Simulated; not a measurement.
Below is a relaxed structure of SnSe. The cell was found from a structure generator's guess, not taken from experiment.

These are results of DFT PBE, scalar-relativistic, plane waves, PAW, not measurements. Cutoff 420 eV, Γ-centred mesh, Gaussian smearing, no spin polarisation.

```cif
data_structure
_symmetry_space_group_name_H-M 'P 1'
_symmetry_Int_Tables_number 1
_cell_length_a 8.2703
_cell_length_b 8.2703
_cell_length_c 8.2703
_cell_angle_alpha 97.872
_cell_angle_beta 97.872
_cell_angle_gamma 136.560
_cell_volume 361.35
loop_
_atom_site_label
_atom_site_type_symbol
_atom_site_fract_x
_atom_site_fract_y
_atom_site_fract_z
_atom_site_occupancy
Sn1 Sn 0.37602 0.87602 0.25204 1
Sn2 Sn 0.62398 0.12398 0.74796 1
Sn3 Sn 0.87602 0.62398 0.50000 1
Sn4 Sn 0.12398 0.37602 0.50000 1
Se1 Se 0.36866 0.13134 0.50000 1
Se2 Se 0.63134 0.86866 0.50000 1
Se3 Se 0.86866 0.36866 0.23732 1
Se4 Se 0.13134 0.63134 0.76268 1
```

The zero of energy is the elements' standard structures at the same level; no fitted shifts are applied. The references include grey tin.

(1) What space group does it have?

(2) What is its formation energy per atom?

(3) Is it a metal?

Answers

(1) I4/mcm (No. 140). Conventional cell: a = 10.866 Å, c = 6.121 Å. Around Sn lie 2 Se at 2.78 Å and 2 Se at 3.06 Å; around Se lie 2 Sn at 2.78 Å and 2 Sn at 3.06 Å.

(2) −0.352 eV/atom. Whether it is stable depends on the other phases of the system, which aren't compared here.

(3) No, the gap on the 6×6×6 mesh is 1.17 eV.

The last run used a 6×6×6 mesh for its 8-atom cell and Gaussian smearing of 0.02 eV. Weakly bound directions are ill-defined at this level, which has no dispersion term. Kohn–Sham gaps at this level usually fall short of measured ones. The reference form of Se is held partly by dispersion forces, which this level lacks. A later test with randomly moved atoms led to a structure 39 meV/atom lower, so this end is a saddle point or a shallow minimum.

Wall times with 8 atoms in the input, where recorded: PBE single point, 7.2 s; PBE cell relaxation, 35 s. They ran on 4 threads of Intel Xeon Platinum 8259CL (Skylake/Cascade Lake). Launch command: `dft run input.yaml --threads 4 --pin off --max-ram 8192MiB --backend cpu --events-out ev --progress --plain --runs-dir out`. The times give a sense of scale, and aren't a controlled comparison. The hosts were shared with other jobs. The program was a development build.
